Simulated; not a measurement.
input.yaml

```yaml
crystal:
  lattice:
    - [0.0, 2.1169348754, 2.1169348754]
    - [2.1169348754, 0.0, 2.1169348754]
    - [2.1169348754, 2.1169348754, 0.0]
  atoms:
    - { symbol: Zr, position: [0.0, 0.0, 0.0] }
hamiltonian:
  xc: lda
  pseudopotentials:
    kind: paw
    paw:
      Zr: "pseudopotentials/Zr.paw"
basis:
  ecutwfc: 420
  fft_grid_basis: typed
kpoints:
  mp_grid: { grid: [14, 14, 14], shift: [0, 0, 0] }
magnetization:
  spin_polarized: false
scf:
  occupations: { method: fermi_dirac, width: 0.1 }
  lower_state_search: "off"
output:
  stress: true
  write_density: true
  write_potential: true
  elf: true
  volumetric_format: npy
```

Terminal output

```
Warning: the record states the generating functional pbe (its physics header spells it `PBE`), which answers neither for hamiltonian.xc's functional nor for the lda family's — results may be inconsistent (PPs are generated against a specific XC)
Engine: dft, aarch64-unknown-linux-gnu
Pseudopotentials: kind: paw
Pseudopotential: Zr, paw, valence charge 12, recommended cutoff 420 eV (normal) 
Functional definition: SPW92
  exchange = slater_x
  correlation = pw_c
Crystal: 1 atoms, lattice volume = 18.974 Å³
Basis set: ecut = 420 eV, 339 PW (Γ)
Bands: 10, of which v1, the nominal top of the filled ones, is band 6 counted from 1 (5 counted from 0)
Symmetry: 48 space group operations
Space group: Fm-3m (ITA 225), of the structure as read, at distance tolerance 2.7e-5 Å
k-points: 104 of 2744
Non-local potential: Zr, projectors of the file, l = 0: 3, l = 1: 2, l = 2: 2, l = 3: 2
PAW form: soft (Blöchl's): semilocal exchange-correlation on the pseudo side does not see the compensation charge
PAW frozen core: Zr, regenerated for the run's functional, and the local potential with it (the file was generated under x = pbe(κ = 0.804, μ = 0.2195149727645171), c = pbe(β = 0.06672455060314922))
PAW one-centre angular grid: Zr, 590 points (default); XC on 64 Gauss nodes
Initial density: superposition of atomic densities (neutral atoms: chi_scale 0, normalization atom), corrected by the library's trained network
Initial wavefunctions: pseudopotential atomic-orbital guess
Functional: x = slater, c = lda
SCF iter   1: F=—  HF=-4077.339618 eV  |F-HF|=—  |Δ(HF+E_count)|=         —  Δρ=5.89e-3  dr2=1.94e-3  ethr=1.77e-3  ⟨swp⟩=5.0  Hψ=5836  notcnv=0
SCF iter   2: F=—  HF=-4077.339364 eV  |F-HF|=—  |Δ(HF+E_count)|=   2.54e-4  Δρ=2.86e-3  dr2=4.22e-4  ethr=1.61e-5  ⟨swp⟩=1.0  Hψ=1882  notcnv=0
SCF iter   3: F=—  HF=-4077.339420 eV  |F-HF|=—  |Δ(HF+E_count)|=   5.61e-5  Δρ=1.64e-4  dr2=2.12e-6  ethr=3.52e-6  ⟨swp⟩=2.0  Hψ=1635  notcnv=0
SCF iter   4: F=—  HF=-4077.339420 eV  |F-HF|=—  |Δ(HF+E_count)|=   2.42e-7  Δρ=6.51e-5  dr2=5.31e-7  ethr=1.76e-8  ⟨swp⟩=2.0  Hψ=1664  notcnv=0
iter 5 did not close the SCF: its close was put off for the readings that it lacked (scf_convergence_deferred on its scf_iter line)
SCF iter   5: F=-4077.339420 eV  HF=-4077.339420 eV  |F-HF|=1.14e-9  |Δ(HF+E_count)|=   2.39e-7  Δρ=8.02e-6  dr2=3.46e-9  ethr=4.42e-9  ⟨swp⟩=2.2  Hψ=1615  notcnv=0
SCF iter   6: F=-4077.339420 eV  HF=-4077.339420 eV  |F-HF|=9.50e-11  |Δ(HF+E_count)|=  4.75e-10  Δρ=1.64e-6  dr2=1.70e-10  ethr=2.89e-11  ⟨swp⟩=4.0  Hψ=5076  notcnv=0
SCF 1 converged in 6 iterations: F = -4077.339420 eV  dr2 = 1.70e-10
SCF converged after 6 iterations
Free energy (F): -4077.339420 eV
Harris-Foulkes:  -4077.339420 eV  (|F-HF|=9.50e-11)
Internal energy: -4077.301863 eV  (E = F + TS)
E sigma→0 (E₀):  -4077.320641 eV
Entropy (-TS):   -0.037558 eV (-37.558 meV/atom)
Fermi energy:    17.258642 eV
--- Per-component energies (eV) ---
  E_band       = -53.931035
  E_kinetic    = 339.472923
  E_local      = -534.362276  (includes V_loc(G=0)·N_el)
  E_nonlocal   = 85.936375
  E_hartree    = 166.409832
  E_xc         = -162.480821
  E_vxc        = -193.255373  (∫ρ·V_xc dr)
  E_paw        = -2849.924134  (= ΣΔE_a)
  E_vpaw       = -84.542159  (= ΣTr[D̂ρ^β])
  E_aug_tail   = 0.000023  (compensation charges beyond the density's cutoff)
  E_ewald      = -1122.724185
  E_core_change = 0.370401  (= ΣΔE_core)
  E_smearing   = -0.037558  (= −TS)
  E_closure    = 0.000000  (closes the sum)
  Σ components = -4077.339420   (vs F -4077.339420, Δ=0.00e0)
--- Stress (GPa, compression-positive) ---
       16.093192       0.000000      -0.000000
       -0.000000      16.093192      -0.000000
        0.000000       0.000000      16.093192
  P = ⅓ Tr σ = 16.0932 GPa (160.932 kbar)
--- Band table (eV; the first three rows and the last of 104) ---
  k-point 0: bands = ["-31.0537", "-8.1954", "-8.1954", "-8.1954", "11.4713", "18.2088", "18.2088", "18.2088", "21.3322", "21.3322"]
  k-point 1: bands = ["-31.0381", "-8.2953", "-8.2070", "-8.2070", "11.6818", "18.0163", "18.3072", "18.3072", "21.2199", "21.2199"]
  k-point 2: bands = ["-30.9942", "-8.5687", "-8.2393", "-8.2393", "12.2572", "17.5894", "18.5327", "18.5327", "21.0179", "21.0179"]
  k-point 103: bands = ["-30.6210", "-9.4986", "-9.2652", "-8.8742", "14.8611", "16.1938", "17.5550", "20.2412", "24.4459", "28.0174"]
```

Cost: the run behind this took 1.1 s of wall time on 2 threads of Arm Neoverse V1. The host was shared, so the time is rough. The program was a development build.
